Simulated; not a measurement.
Theory: DFT PBE, scalar-relativistic, plane waves, PAW.

Levels along Γ–X–U | K–Γ–L–W–X, in eV from a zero inside the gap, sorted by energy at each point. Points in fractions of the primitive reciprocal vectors: Γ (0.000 0.000 0.000), X (-0.500 -0.500 0.000), U (-0.375 -0.375 0.250), K (-0.375 0.000 0.375), L (0.000 0.000 0.500), W (-0.500 -0.250 0.250).
```tsv
point	k (1/Å, with 2π)	band 7	band 8	band 9	band 10	band 11	band 12
Γ	0.000	-1.01	-1.01	-1.01	2.63	2.63	2.63
-	0.159	-1.44	-1.26	-1.26	2.47	2.97	2.97
-	0.317	-2.35	-1.80	-1.80	2.16	3.80	3.80
-	0.475	-3.37	-2.38	-2.38	1.80	3.74	4.85
-	0.634	-4.36	-2.89	-2.89	1.47	3.00	5.99
-	0.793	-5.20	-3.27	-3.27	1.22	2.30	7.13
-	0.951	-5.81	-3.51	-3.51	1.06	1.84	8.14
X	1.110	-6.03	-3.59	-3.59	1.01	1.69	8.62
-	1.166	-6.03	-3.64	-3.58	1.06	1.74	8.57
-	1.222	-6.00	-3.77	-3.56	1.16	1.89	8.41
-	1.278	-5.96	-3.97	-3.52	1.28	2.17	8.18
-	1.334	-5.91	-4.19	-3.46	1.39	2.57	7.88
-	1.390	-5.84	-4.42	-3.38	1.50	3.07	7.55
-	1.446	-5.76	-4.63	-3.29	1.61	3.64	7.20
U	1.502	-5.69	-4.79	-3.19	1.73	4.26	6.84
K	1.502	-5.69	-4.79	-3.19	1.73	4.26	6.84
-	1.670	-5.59	-4.83	-2.80	2.15	5.77	6.05
-	1.838	-5.43	-4.33	-2.35	2.61	4.80	5.41
-	2.006	-4.89	-3.62	-1.88	2.96	4.00	4.57
-	2.174	-4.00	-2.81	-1.48	3.01	3.38	3.84
-	2.342	-2.87	-1.98	-1.20	2.83	2.96	3.26
-	2.511	-1.67	-1.30	-1.06	2.66	2.71	2.84
Γ	2.679	-1.01	-1.01	-1.01	2.63	2.63	2.63
-	2.816	-1.53	-1.09	-1.09	2.59	2.75	2.75
-	2.953	-2.59	-1.30	-1.30	2.48	3.05	3.05
-	3.091	-3.73	-1.55	-1.55	2.34	3.37	3.37
-	3.228	-4.78	-1.78	-1.78	2.21	3.57	3.57
-	3.365	-5.64	-1.96	-1.96	2.11	3.63	3.63
-	3.502	-6.23	-2.08	-2.08	2.05	3.62	3.62
L	3.640	-6.44	-2.12	-2.12	2.03	3.61	3.61
-	3.752	-6.41	-2.35	-2.18	2.25	3.54	3.76
-	3.864	-6.30	-2.91	-2.37	2.67	3.41	4.28
-	3.976	-6.13	-3.54	-2.68	3.03	3.36	5.16
-	4.088	-5.92	-4.12	-3.07	3.33	3.49	5.96
-	4.200	-5.69	-4.53	-3.50	3.60	3.80	5.70
-	4.312	-5.55	-4.67	-3.91	3.97	4.17	5.10
W	4.424	-5.52	-4.61	-4.13	4.28	4.53	4.58
-	4.504	-5.57	-4.55	-4.11	3.64	4.11	5.21
-	4.583	-5.67	-4.38	-4.05	2.94	3.48	6.02
-	4.662	-5.79	-4.17	-3.95	2.31	2.90	6.82
-	4.741	-5.89	-3.96	-3.83	1.78	2.41	7.55
-	4.821	-5.97	-3.77	-3.71	1.37	2.02	8.15
-	4.900	-6.02	-3.64	-3.62	1.10	1.78	8.51
X	4.979	-6.03	-3.59	-3.59	1.01	1.69	8.62
```

The cell has space group F-43m, 2 atoms and 18 electrons in the valence of the PAW potentials, and holds 2 elements, among them Te; it is relaxed at this level.

Cutoff 420 eV, k mesh 8×8×8. No spin polarisation.

Q: Which material gives these bands?

A: BeTe, conventional cell a = 5.663 Å (cubic). Other compounds weren't ruled out.

Spin-orbit coupling is left out, which matters for the bands of heavy elements.

It comes from a database structure that was distorted and then relaxed.

Wall-clock times with 2 atoms in the input, where recorded: PBE cell relaxation, 5.2 s; PBE single point, 23 s. They ran on one thread of Arm Neoverse V2. Launch command: `dft run input.yaml --threads 1 --pin off --max-ram 2560MiB --backend cpu --events-out ev --progress --plain --runs-dir out`. This isn't a like-for-like benchmark. The hosts were shared with other jobs. The program was a development build.
